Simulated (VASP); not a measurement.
**VASP inputs for GeS (strained rocksalt)**

INCAR

```
GGA = PE
LCHARG = .TRUE.
ISIF = 2
LREAL = .FALSE.
ENCUT = 520
NSW = 0
LWAVE = .FALSE.
NELM = 120
IBRION = -1
EDIFF = 1E-7
LASPH = .TRUE.
LELF = .TRUE.
ISMEAR = -1
PREC = Accurate
NBANDS = 17
SIGMA = 0.02
```

KPOINTS

```
KPOINTS created by Atomic Simulation Environment
0
Gamma
8 8 8
0 0 0
```

KPOINTS_OPT

```
special points
7
Reciprocal
0.0000000000 0.0000000000 0.0000000000 1
0.5000000000 0.0000000000 0.5000000000 1
0.6250000000 0.2500000000 0.6250000000 1
0.3750000000 0.3750000000 0.7500000000 1
0.5000000000 0.5000000000 0.5000000000 1
0.5000000000 0.2500000000 0.7500000000 1
0.5000000000 0.4750000000 0.5250000000 1
```

POSCAR

```
Ge S
 1.0000000000000000
     0.0358663575000000    2.6967186120000002    2.6967186120000002
     2.6967186120000002    0.0358663575000000    2.6967186120000002
     2.7325849695000000    2.7325849695000000    0.0000000000000000
 Ge  S
   1   1
Cartesian
  0.0000000000000000  0.0000000000000000  0.0000000000000000
  2.7325849695000004  2.7325849695000004  2.6967186120000002
```

VASP ran with the recommended PBE PAW datasets (20 valence electrons in the cell).

Q: Predict the results.

A: gap between bands v and c 0.05 eV; least direct gap 0.21 eV; pressure 1.4 GPa.

Band v is the last that the valence electrons fill when counted band by band, and c is the next. Levels in eV from the top of v:

| point | v−1 | v | c | c+1 |
| --- | --- | --- | --- | --- |
| Γ | -2.94 | -2.80 | 4.34 | 4.37 |
| X | -4.75 | -4.75 | 2.56 | 5.57 |
| K | -4.06 | -3.35 | 3.37 | 3.45 |
| L | -2.68 | 0.00 | 0.21 | 0.65 |
| W | -6.11 | -1.44 | 1.20 | 4.99 |

Time and hardware: the PBE single point behind this (2 atoms in its input) took 26 s of wall time on one MPI rank of Intel Xeon 6975P-C. The command was `mpirun -np 1 vasp_std`. The host was shared, so the time is rough.
